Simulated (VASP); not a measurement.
# CeN (Pm-3m) in VASP: density of states with PBEsol

Aim: the density of states of CeN with PBEsol.

Program: VASP 6.6.1. These are calculated values, not measurements. Logs are shortened: lines on timing, memory, paths and dates and some standing lists are left out, and cuts for length are marked.

### 1 The crystal as given

It takes space group Pm-3m (No. 221, cubic). The conventional cell has a = 2.984 Å, b = 2.984 Å, c = 2.984 Å, α = 90.00°, β = 90.00°, γ = 90.00°. Ce (site symmetry m-3m) is surrounded by 8 N at 2.58 Å. N (site symmetry m-3m) has 8 Ce at 2.58 Å as nearest neighbours.

The cell comes from a database or a generator and needn't be the stable form of this composition.

### 2 Density of states, PBEsol, collinear spin, typed start

Input file POSCAR:

```
CeN
1.0
    2.9839636186      0.0000000000      0.0000000000
    0.0000000000      2.9839636186      0.0000000000
    0.0000000000      0.0000000000      2.9839636186
Ce N
1 1
Direct
    0.0000000000      0.0000000000      0.0000000000
    0.5000000000      0.5000000000      0.5000000000
```

Input file INCAR.step1:

```
SYSTEM = CeN
  ALGO = Fast
  EDIFF = 1E-6
  ENCUT = 520
  GGA = PS
  ISIF = 2
  ISMEAR = 0
  ISPIN = 2
  LASPH = .True.
  LCHARG = .True.
  LMAXMIX = 6
  LREAL = .False.
  LWAVE = .False.
  MAGMOM = 0.05 0
  NBANDS = 20
  NELM = 150
  PREC = Accurate
  SIGMA = 0.05
```

Input file KPOINTS.step1:

```
k-points
0
Gamma
  10 10 10
  0 0 0
```

Input file INCAR.step2:

```
SYSTEM = CeN
  ALGO = Fast
  EDIFF = 1E-6
  ENCUT = 520
  GGA = PS
  ICHARG = 11
  ISIF = 2
  ISMEAR = -5
  ISPIN = 2
  LASPH = .True.
  LCHARG = .False.
  LMAXMIX = 6
  LORBIT = 11
  LREAL = .False.
  LWAVE = .False.
  MAGMOM = 0.05 0
  NBANDS = 20
  NEDOS = 2001
  NELM = 150
  PREC = Accurate
  SIGMA = 0.05
```

Input file KPOINTS.step2:

```
k-points
0
Gamma
  15 15 15
  0 0 0
```

Potentials or basis: VASP PAW PBE potentials, release 64 (Ce, N).

Run with:

```sh
> cat potpaw_PBE.64/Ce/POTCAR potpaw_PBE.64/N/POTCAR > POTCAR
> cp INCAR.step1 INCAR
> cp KPOINTS.step1 KPOINTS
> mpirun -np 1 vasp_std > vasp.out
> cp INCAR.step2 INCAR
> cp KPOINTS.step2 KPOINTS
> mpirun -np 1 vasp_std > vasp.out
```

OUTCAR:

```text
SYSTEM = CeN
   EDIFF = 1E-6
   ENCUT = 520
   GGA = PS
   ICHARG = 11
   ISIF = 2
   ISMEAR = -5
   ISPIN = 2
   LASPH = .True.
   LORBIT = 11
   LREAL = .False.
   NELM = 150
   PREC = Accurate

 ion  position               nearest neighbor table
   1  0.000  0.000  0.000-
   2  0.500  0.500  0.500-

  LATTYP: Found a simple cubic cell.
 ALAT       =     2.9839636186

  Lattice vectors:

 A1 = (   2.9839636186,   0.0000000000,   0.0000000000)
 A2 = (   0.0000000000,   2.9839636186,   0.0000000000)
 A3 = (   0.0000000000,   0.0000000000,   2.9839636186)

Analysis of symmetry for initial positions (statically):
=====================================================================
 Subroutine PRICEL returns:
 Original cell was already a primitive cell.

 Routine SETGRP: Setting up the symmetry group for a
 simple cubic supercell.

 Subroutine GETGRP returns: Found 48 space group operations
 (whereof 48 operations were pure point group operations)
 out of a pool of 48 trial point group operations.

The static configuration has the point symmetry O_h .

Analysis of symmetry for dynamics (positions and initial velocities):
=====================================================================
 Subroutine PRICEL returns:
 Original cell was already a primitive cell.

 Routine SETGRP: Setting up the symmetry group for a
 simple cubic supercell.

 Subroutine GETGRP returns: Found 48 space group operations
 (whereof 48 operations were pure point group operations)
 out of a pool of 48 trial point group operations.

The dynamic configuration has the point symmetry O_h .

Analysis of structural, dynamic, and magnetic symmetry:
=====================================================================
 Subroutine PRICEL returns:
 Original cell was already a primitive cell.

 Routine SETGRP: Setting up the symmetry group for a
 simple cubic supercell.

 Subroutine GETGRP returns: Found 48 space group operations
 (whereof 48 operations were pure point group operations)
 out of a pool of 48 trial point group operations.

The overall configuration has the point symmetry O_h .

 Subroutine INISYM returns: Found 48 space group operations
 (whereof 48 operations are pure point group operations),
 and found     1 'primitive' translations

[... 119 lines left out ...]
  Thomas-Fermi vector in A             =   2.532616
   LORBIT       =     11    0 simple, 1 ext, 2 COOP (PROOUT), +10 PAW based schemes
   GGA     = PS    functional components
   LHFCALC =     F    Hartree Fock is set to
   AEXX    =    0.0000 exact exchange contribution
   IVDW    =     0    specifies the selected vdW correction
   LEPSILON=     F    determine dielectric tensor
   LRPA    =     F    only Hartree local field effects (RPA)
 spin polarized calculation
 RMM-DIIS sequential band-by-band and
 Fermi weights with tetrahedron method with Bloechl corrections
  energy-cutoff  :      520.00
  volume of cell :       26.57
 maximum number of plane-waves:       739
 NGX is ok and might be reduce to    24

 number of electron      17.0000001 magnetization      -0.0000008

 Free energy of the ion-electron system (eV)
  ---------------------------------------------------
  ext. energy  EPLUGINS =         0.00000000
  ---------------------------------------------------
  free energy    TOTEN  =       -17.33848507 eV

  energy without entropy =      -17.33848507  energy(sigma->0) =      -17.33848507

 E-fermi :  11.0747     XC(G=0): -12.9594

 val. band max:       11.0712475108   @ k =   0.4000   0.2000   0.0000
 cond. band min:      11.0484918182   @ k =   0.2000   0.2000   0.2000
 fundamental gap:     -0.0227556926
 Fermi energy:        11.0747172107

 spin component 1

 k-point     1 :       0.0000    0.0000    0.0000
  band No.  band energies     occupation
      1     -24.1466      1.00000
      2      -4.9899      1.00000
      3      -4.9899      1.00000
      4      -4.9899      1.00000
      5      -2.9179      1.00000
      6       9.1965      1.00000
[... 541 lines left out ...]
     19      17.4008      0.00000
     20      19.3975      0.00000

 [... further k-points ...]

 spin component 2

 k-point     1 :       0.0000    0.0000    0.0000
  band No.  band energies     occupation
      1     -24.1466      1.00000
      2      -4.9899      1.00000
      3      -4.9899      1.00000
      4      -4.9899      1.00000
      5      -2.9179      1.00000
      6       9.1965      1.00000
[... 541 lines left out ...]
     19      17.4008      0.00000
     20      19.3967      0.00000

 [... further k-points ...]

------------------------ aborting loop because EDIFF is reached ----------------------------------------

  FORCE on cell =-STRESS in cart. coord.  units (eV):
  Direction    XX          YY          ZZ          XY          YZ          ZX
  --------------------------------------------------------------------------------------
  -------------------------------------------------------------------------------------
  Total       -0.1084444     -0.1084444     -0.1084444      0.0000000     -0.0000000      0.0000000
  in kB       -6.5393896     -6.5393896     -6.5393896      0.0000000     -0.0000000      0.0000000
  external PRESSURE =      -6.5393896 kB  Pullay stress =       0.0000000 kB

 VOLUME and BASIS-vectors are now :
 -----------------------------------------------------------------------------
  energy-cutoff  :      520.00
  volume of cell :       26.57
      direct lattice vectors                 reciprocal lattice vectors
     2.983963619  0.000000000  0.000000000     0.335124729  0.000000000  0.000000000
     0.000000000  2.983963619  0.000000000     0.000000000  0.335124729  0.000000000
     0.000000000  0.000000000  2.983963619     0.000000000  0.000000000  0.335124729

 POSITION                                       TOTAL-FORCE (eV/Angst)
 -----------------------------------------------------------------------------------
      0.00000      0.00000      0.00000         0.000000      0.000000      0.000000
      1.49198      1.49198      1.49198         0.000000      0.000000      0.000000
 -----------------------------------------------------------------------------------
    total drift:                                0.000000      0.000000     -0.000000

  FREE ENERGIE OF THE ION-ELECTRON SYSTEM (eV)
  ---------------------------------------------------
  free  energy   TOTEN  =       -17.3384850707 eV

  energy  without entropy=      -17.3384850707  energy(sigma->0) =      -17.33848507

 total charge

# of ion       s       p       d       f       tot
--------------------------------------------------
    1        2.026   5.675   1.197   1.104  10.004
    2        1.250   2.359   0.000   0.000   3.609
--------------------------------------------------
tot          3.276   8.034   1.197   1.104  13.612

 magnetization (x)

# of ion       s       p       d       f       tot
--------------------------------------------------
    1       -0.000   0.000   0.000  -0.000  -0.000
    2        0.000   0.000   0.000   0.000   0.000
--------------------------------------------------
tot         -0.000   0.000   0.000  -0.000  -0.000
```

OSZICAR.step1:

```text
N       E                     dE             d eps       ncg     rms          rms(c)
DAV:   1     0.119108932917E+03    0.11911E+03   -0.70704E+03  4888   0.115E+03
DAV:   2    -0.658079934608E+01   -0.12569E+03   -0.98595E+02  4752   0.205E+02
DAV:   3    -0.195318697882E+02   -0.12951E+02   -0.12274E+02  5092   0.766E+01
DAV:   4    -0.199167251780E+02   -0.38486E+00   -0.38000E+00  6240   0.113E+01
[... 35 lines left out ...]
RMM:  40    -0.173399252988E+02   -0.21214E-05   -0.20957E-05  2648   0.110E-02    0.114E-02
RMM:  41    -0.173399268015E+02   -0.15027E-05   -0.14747E-05  2539   0.100E-02    0.122E-02
RMM:  42    -0.173399282374E+02   -0.14360E-05   -0.14148E-05  2478   0.907E-03    0.129E-02
RMM:  43    -0.173399292527E+02   -0.10153E-05   -0.99623E-06  2376   0.827E-03    0.134E-02
RMM:  44    -0.173399302241E+02   -0.97139E-06   -0.95594E-06  2329   0.751E-03
   1 F= -.17339930E+02 E0= -.17338811E+02  d E =-.223818E-02  mag=    -0.0000
```

Run time: 2.8 min. Hardware: 1 thread of Intel Xeon Platinum 8488C (Sapphire Rapids), shared host; peak memory 0.24 GiB.

Results:

```
Net moment                                            : 0.00 μB per cell
Valence electrons inside the program's atomic spheres : Ce 10.00; N 3.61
```

States per cell in windows of 1 eV (zero at the Fermi level; states under -8 eV left out):
```csv
from (eV),up,down,Ce1_f_down,Ce1_f_up,Ce1_d_up,Ce1_d_down,N2_p_up,N2_p_down
-8.0,0.00,0.00,0.00,0.00,0.00,0.00,0.00,0.00
-7.0,0.01,0.01,0.00,0.00,0.00,0.00,0.00,0.00
-6.0,0.16,0.16,0.00,0.00,0.04,0.04,0.05,0.05
-5.0,0.41,0.41,0.02,0.02,0.07,0.07,0.14,0.14
-4.0,0.92,0.92,0.07,0.07,0.12,0.12,0.33,0.33
-3.0,0.99,0.99,0.14,0.14,0.08,0.08,0.41,0.41
-2.0,0.57,0.57,0.09,0.09,0.07,0.07,0.23,0.23
-1.0,0.42,0.42,0.21,0.21,0.15,0.15,0.01,0.01
0.0,5.31,5.31,4.83,4.83,0.18,0.18,0.07,0.07
1.0,1.77,1.77,1.41,1.41,0.14,0.14,0.11,0.11
2.0,0.27,0.27,0.09,0.09,0.12,0.12,0.02,0.02
3.0,0.30,0.30,0.05,0.05,0.16,0.16,0.02,0.02
4.0,0.58,0.58,0.04,0.04,0.35,0.35,0.04,0.04
5.0,0.75,0.75,0.04,0.04,0.46,0.46,0.07,0.07
6.0,0.77,0.77,0.03,0.03,0.45,0.45,0.12,0.12
7.0,1.05,1.05,0.04,0.04,0.60,0.60,0.22,0.22
```

Caveat: the magnetic or orbital state may not be the lowest; the PAW data sets were made with another functional, which shifts forces and pressure a little; spin-orbit coupling is left out, which moves the levels of the heavy elements; without U or exact exchange the f levels are misplaced, which can shift volumes; tetrahedron occupations give inexact forces and stress in metals.
